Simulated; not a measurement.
Structure search: one Hf6F candidate

Theory: DFT PBE, scalar-relativistic, plane waves, PAW. Cutoff 420 eV, Gaussian smearing, Γ-centred meshes. Cell and atoms relax first on a coarse mesh, the cell is then made exact in the group found at 0.06 to 0.08 Å, and last on a converged mesh; the steps can't lower the symmetry of their start. No spin polarisation.

This trial cell of Hf6F was written down by chemical analogy (P-3m1, No. 164). Its size is a guess.

Space group P-3m1 (No. 164). a = 3.150 Å, b = 3.150 Å, c = 15.000 Å, α = 90.00°, β = 90.00°, γ = 120.00°
```tsv
atom	site	symmetry	x	y	z
Hf	2d	3m.	0.6667	0.3333	0.9150
Hf	2d	3m.	0.6667	0.3333	0.2520
Hf	2d	3m.	0.3333	0.6667	0.4170
F	1a	-3m.	0.0000	0.0000	0.0000
```

The zero of energy is the elements' standard structures at the same level (F₂ as a molecule); no fitted shifts are applied.

Q: Which structure results?

A: The symmetry stays P-3m1 (No. 164). The volume per atom grows by 10.8 %, from 18.4 to 20.4 Å³. The shortest distance goes from 2.22 Å (Hf–F) to 2.47 Å (Hf–F). Conventional cell: a = 3.251 Å, c = 15.598 Å. Around Hf on its first site lie 3 F at 2.47 Å, 3 Hf at 3.05 Å, 6 Hf at 3.25 Å and 3 Hf at 3.71 Å; Hf on its second site has 12 Hf at 3.05–3.25 Å; around Hf on its third site lie 12 Hf at 3.12–3.25 Å; F has 6 Hf at 2.47 Å.

```
Hf F
1.0
     3.25125    0.00000    0.00000
    -1.62562    2.81566    0.00000
     0.00000    0.00000   15.59792
Hf F
6 1
Direct
  0.66667 0.33333 0.89741
  0.33333 0.66667 0.10259
  0.66667 0.33333 0.25646
  0.33333 0.66667 0.41996
  0.33333 0.66667 0.74354
  0.66667 0.33333 0.58004
  0.00000 0.00000 0.00000
```

Q: How does it come out in energy, and is it a metal?

A:

| Property | Result |
| --- | --- |
| Formation energy | −0.41 eV/atom |
| Gap on the 12×12×2 mesh of the 7-atom cell | 0 eV (a metal) |

The last run used Gaussian smearing of 0.10 eV. Spin–orbit coupling, which can matter for Hf, is left out. The cell is a metal run without spin; a magnetic state may lie lower. Symmetry constrained the relaxation, so the result can be a saddle point. Another cell of the same search, in P-31m, lies 82 meV/atom lower, so this cell isn't the stable form at this level.

Timing: 3 of the runs behind this (PBE cell relaxation; inputs of 7 atoms) took 20 s to 2.4 min of wall time each, on one thread of Intel Xeon 6975P-C (Granite Rapids). Launch command: `dft run input.yaml --threads 1 --pin off --max-ram 2560MiB --backend cpu --events-out ev --progress --plain --runs-dir out`. The hosts were shared, and the program was a development build.
